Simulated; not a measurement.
These are results of an electronic-structure code, DFT PBE, scalar-relativistic, plane waves, PAW, and for the lanthanide a 4f-in-core norm-conserving potential, not measurements. Settings: cutoff 660 eV, Γ-centred meshes spaced at most about 0.3 Å⁻¹, and about 0.25 Å⁻¹ or finer for metals (2π included), Gaussian smearing. No spin polarisation in the final relaxations.

These are static total energies at zero pressure. All come from trial cells, and lower structures may exist.

Question: Which of these relaxed structures of PrAlF is the lowest in energy?
1.

Space group P4/mmm (No. 123). a = 3.463 Å, b = 3.463 Å, c = 6.273 Å, α = 90.00°, β = 90.00°, γ = 90.00°
```tsv
atom	site	symmetry	x	y	z
Pr	1c	4/mmm	0.5000	0.5000	0.0000
Al	1d	4/mmm	0.5000	0.5000	0.5000
F	1a	4/mmm	0.0000	0.0000	0.0000
```

2.

Space group P6_3/mmc (No. 194). a = 4.069 Å, b = 4.069 Å, c = 9.056 Å, α = 90.00°, β = 90.00°, γ = 120.00°
```
atom  site  symmetry       x       y       z
  Pr    2a      -3m. 0.0000  0.0000  0.5000
  Al    2d      -6m2  0.3333  0.6667  0.7500
   F    2c      -6m2  0.6667  0.3333  0.7500
```

3.

Space group P4/nmm:1 (No. 129). a = 3.452 Å, b = 3.452 Å, c = 9.555 Å, α = 90.00°, β = 90.00°, γ = 90.00°
```
atom  site  symmetry       x       y       z
  Pr    2c       4mm  0.0000  0.5000  0.6957
  Al    2c       4mm  0.0000  0.5000  0.0702
   F    2c       4mm  0.0000  0.5000  0.4303
```

4.

Space group P4/mmm (No. 123). a = 4.603 Å, b = 4.603 Å, c = 4.566 Å, α = 90.00°, β = 90.00°, γ = 90.00°
```tsv
atom	site	symmetry	x	y	z
Pr	1c	4/mmm	0.5000	0.5000	0.0000
Al	1a	4/mmm	0.0000	0.0000	0.0000
F	1d	4/mmm	0.5000	0.5000	0.5000
```

Answer: 3. It has space group P4/nmm (No. 129); the next, 1, with space group P4/mmm (No. 123), lies 0.47 eV/atom higher. Counting F atoms around Al and Pr (those within 1.25 times the shortest such distance or 1.15 times the sum of covalent radii, 1.27 where that leaves under three; the shortest distance is added where it exceeds 1.18 times the sum of covalent radii), the lowest has Pr 5, Al 1 from 3.4 Å and the next has Pr 4, Al 8 from 4.0 Å.

In P4/mmm at 25.1 Å³/atom, P4/mmm at 32.3 Å³/atom an odd number of valence electrons (the lanthanide is held trivalent, its 4f shell in the core) allows no gap without spin; another valence of the lanthanide, a larger cell or a magnetic state could open one. A magnetic state wasn't ruled out in cells without spin, among them P4/mmm at 25.1 Å³/atom, P4/mmm at 32.3 Å³/atom. Cells relaxed within their symmetry can be saddle points. Some structure types and database cells were kept out of the candidates from the start, so a known form may be missing.

The lanthanide is trivalent by construction, without f bands, f moments or other valences.

Cost: 4 of the runs behind this (PBE cell relaxation; inputs of 3 to 6 atoms) took 2.4 to 5 min of wall time each, on one thread of AMD EPYC (Zen 3). Launch command: `dft run input.yaml --threads 1 --pin off --max-ram 2560MiB --backend cpu --events-out ev --progress --plain --runs-dir out`. The hosts were shared with other jobs. The program was a development build.
